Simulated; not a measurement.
# AgSbTe2: a single-point run

Aim: a sound single-point run of AgSbTe2. The structure is shown as the input types it. The cell is built on a prototype (ordering on rocksalt) and needn't be the phase found in nature.

Computed with an electronic-structure code (density functional or hybrid calculation with the settings of its input, plane waves (as first typed), unless a step's input says otherwise).

2 further runs of the same task are left out: 2 that didn't finish.

## (1) The starting structure

It takes space group P4/mmm (No. 123, tetragonal). Conventional cell: a = 4.257 Å, b = 4.257 Å, c = 6.241 Å, α = 90.00°, β = 90.00°, γ = 90.00°. Ag (site symmetry 4/mmm) is surrounded by 6 Te at 3.01 to 3.12 Å. Te (site symmetry 4/mmm) has 4 Sb at 3.01 Å and 2 Ag at 3.12 Å as nearest neighbours. Around Sb (site symmetry 4/mmm) lie 6 Te at 3.01 to 3.12 Å. Te (site symmetry 4/mmm) is surrounded by 4 Ag at 3.01 Å and 2 Sb at 3.12 Å.

Structure file:

```
CELL_PARAMETERS angstrom
4.25697 0.00000 0.00000
0.00000 4.25697 0.00000
0.00000 0.00000 6.24107
ATOMIC_POSITIONS crystal
Ag 0.00000 0.00000 0.00000
Te 0.00000 0.00000 0.50000
Sb 0.50000 0.50000 0.50000
Te 0.50000 0.50000 0.00000
```

## (2) Running it

input.yaml

```yaml
crystal:
  lattice:
    - [4.2569676428, 0.0, 0.0]
    - [0.0, 4.2569676428, 0.0]
    - [0.0, 0.0, 6.241072493]
  atoms:
    - { symbol: Ag, position: [0.0, 0.0, 0.0] }
    - { symbol: Te, position: [0.0, 0.0, 0.5] }
    - { symbol: Sb, position: [0.5, 0.5, 0.5] }
    - { symbol: Te, position: [0.5, 0.5, 0.0] }
kpoints:
  mp_grid: { grid: [4, 4, 4] }
hamiltonian:
  xc: pbesol
scf:
  occupations: { method: fermi_dirac, width: 0.02 }
  n_extra_bands: 5
  max_iter: 93
output:
  forces: true
  stress: true
  eigenvalues: true
basis:
  ecutrho_ratio: 1
```

Command:

```
$ dft run input.yaml --threads 4 --pin off --max-ram 3686MiB --backend cpu --events-out ev --progress --plain --runs-dir out
```

**Question.** How will this run end, and is anything wrong with its input?

This run ends as converged, with warnings (cutoff below recommended). Its log warns: «basis.ecutrho_ratio = 1 (ecutrho = 420 eV) is below the records' recommended 1680 eV»

In the input, basis.ecutrho_ratio is 1. The density cutoff must be at least four times the energy cutoff of the waves.

The test: delete basis.ecutrho_ratio (the default then holds).

Of two timed runs behind this (inputs of 4 atoms), the shorter needed 1.7 s of wall time and the longer 1.9 s, on 4 threads (processor not recorded). Of these: PBEsol single point, 1.7 s. The program was a development build.
